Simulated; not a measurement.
Level of theory: DFT PBE, scalar-relativistic, plane waves, PAW. All cells share a 420 eV cutoff and Γ-centred k meshes spaced about 0.3 Å⁻¹ or finer (0.25 for metals, 2π included). No spin polarisation.

Relaxed structures of Ga3B2As, with energies over the first row. Coordination counts As or B atoms around Ga (for each partner element, those within 1.25 times its shortest distance or 1.15 times the sum of covalent radii, where it is the nearest in units of that sum or under 1.3; a plus sign parts groups by distance over the sum of covalent radii; the shortest distance is added where it exceeds 1.18 times the sum of covalent radii; a slash parts the counts of unlike sites).

```json
{"#": "1", "form": "P3m1", "sites": "Ga 1b, 1a, 1a; B 1b, 1c; As 1b", "V (Å³/atom)": "14.8", "coordination": "Ga 1/6 from 2.5 Å/9", "ΔE (meV/atom)": "0"}
{"#": "2", "form": "C2/m", "sites": "Ga 4f, 2b; B 4i; As 2a", "V (Å³/atom)": "17.2", "coordination": "Ga 2+2", "ΔE (meV/atom)": "224"}
```

A further structure, relaxed alike:

```cif
data_structure
_symmetry_space_group_name_H-M 'Cmmm'
_symmetry_Int_Tables_number 65
_cell_length_a 3.2533
_cell_length_b 13.1881
_cell_length_c 4.5791
_cell_angle_alpha 90.000
_cell_angle_beta 90.000
_cell_angle_gamma 90.000
_cell_volume 196.46
loop_
_atom_site_label
_atom_site_type_symbol
_atom_site_symmetry_multiplicity
_atom_site_Wyckoff_symbol
_atom_site_fract_x
_atom_site_fract_y
_atom_site_fract_z
_atom_site_occupancy
Ga1 Ga 4 i 0.00000 0.83429 0.00000 1
Ga2 Ga 2 d 0.00000 0.00000 0.50000 1
B1 B 4 f 0.75000 0.75000 0.50000 1
As1 As 2 b 0.50000 0.00000 0.00000 1
```

Task: Place it among the others.

Result: It falls between rows 1 and 2, 130 meV/atom above row 1, with space group Cmmm (No. 65) and 16.4 Å³/atom. Counting As or B atoms around Ga, this cell has Ga 4/2+4 and row 1 has Ga 1/6 from 2.5 Å/9. This cell holds B–B chains (shortest 1.63 Å); row 1 holds B–B nets (shortest 1.77 Å). Around Ga on a site of symmetry m2m lie 4 B at 2.67 Å, 2 As at 2.72 Å, 2 Ga at 2.75 Å, 4 Ga at 3.17–3.25 Å and 4 B at 3.53 Å; around Ga on a site of symmetry mmm lie 4 As at 2.81 Å, 6 Ga at 3.17–3.25 Å and 4 B at 3.40 Å; B has 2 B at 1.63 Å, 4 Ga at 2.67 Å, 2 B at 3.25 Å and 6 Ga at 3.40–3.53 Å; around As lie 8 Ga at 2.72–2.81 Å and 2 As at 3.25 Å.

Even the lowest cell shown lies +0.26 eV/atom against the elements' standard structures at this level. Row 1 has imaginary phonons (to 119i cm⁻¹), so it is a saddle point at this level. Other cells relaxed within their symmetry can be saddle points. Some structure types and database cells were kept out of the candidates from the start, so a known form may be missing.

Wall time of the runs, where recorded: PBE cell relaxation (3 runs, 6 atoms), 2.5 to 5.4 min each on one thread; PBE phonon run, 20 min on 3 threads. They ran on Intel Xeon Platinum 8259CL (Skylake/Cascade Lake). Launch command of the longest: `dft run input.yaml --threads 3 --pin off --max-ram 7680MiB --backend cpu --events-out ev --progress --plain --runs-dir out`. The times give a sense of scale, and aren't a controlled comparison. The hosts were shared, so the times are rough. The program was a development build.
